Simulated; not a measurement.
LaRh2: what a change of basis.xc_grid, scf.occupations.method, scf.occupations.width does

Level of theory: PBEsol, no spin polarisation, scalar-relativistic; plane waves to 420 eV (PAW set soft_2), k-mesh 4×4×4. These are the settings of the reference run.

Cell:

```cif
data_structure
_symmetry_space_group_name_H-M 'P 1'
_symmetry_Int_Tables_number 1
_cell_length_a 5.3591
_cell_length_b 5.3591
_cell_length_c 7.5789
_cell_angle_alpha 90.000
_cell_angle_beta 90.000
_cell_angle_gamma 90.000
_cell_volume 217.67
loop_
_atom_site_label
_atom_site_type_symbol
_atom_site_fract_x
_atom_site_fract_y
_atom_site_fract_z
_atom_site_occupancy
La1 La 0.00000 0.50000 0.25000 1
La2 La 0.50000 0.00000 0.75000 1
La3 La 0.00000 0.00000 0.50000 1
La4 La 0.50000 0.50000 0.00000 1
Rh1 Rh 0.00000 0.25000 0.87500 1
Rh2 Rh 0.50000 0.75000 0.37500 1
Rh3 Rh 0.00000 0.75000 0.87500 1
Rh4 Rh 0.50000 0.25000 0.37500 1
Rh5 Rh 0.25000 0.50000 0.62500 1
Rh6 Rh 0.75000 0.00000 0.12500 1
Rh7 Rh 0.75000 0.50000 0.62500 1
Rh8 Rh 0.25000 0.00000 0.12500 1
```

The reference run of this cell is solved again as a single point with these keys changed:

| key | reference run | changed run |
| --- | --- | --- |
| basis.xc_grid | not typed | 3 |
| scf.occupations.method | gaussian | fermi_dirac |
| scf.occupations.width | 0.05 | 0.3 |

Q: Does this change matter?

A: 

| quantity | reference run | changed run |
| --- | --- | --- |
| energy, changed less reference (meV an atom) | 0 | 14.3 |
| pressure (GPa) | 0.1 | 1.6 |
| largest force (eV/Å) | 0.00 | 0.00 |
| gap on the mesh (eV) | 0.00 | 0.00 |

The energy moves by 14 meV an atom (0.17 eV for the cell). It took 7 iterations from the trained starting density.

Caveats: a single point, atoms not relaxed again.

Cost: of two timed runs behind this (inputs of 12 atoms), the shorter needed 3.1 s of wall time and the longer 3.3 s, on 8 threads of Arm Neoverse V2. For example: PBEsol single point, 3.1 s. Launch command: `dft run input.yaml --threads 8 --pin off --max-ram 14336MiB --backend cpu --events-out ev --progress --plain --runs-dir out`. The hosts were shared, and the program was a development build.
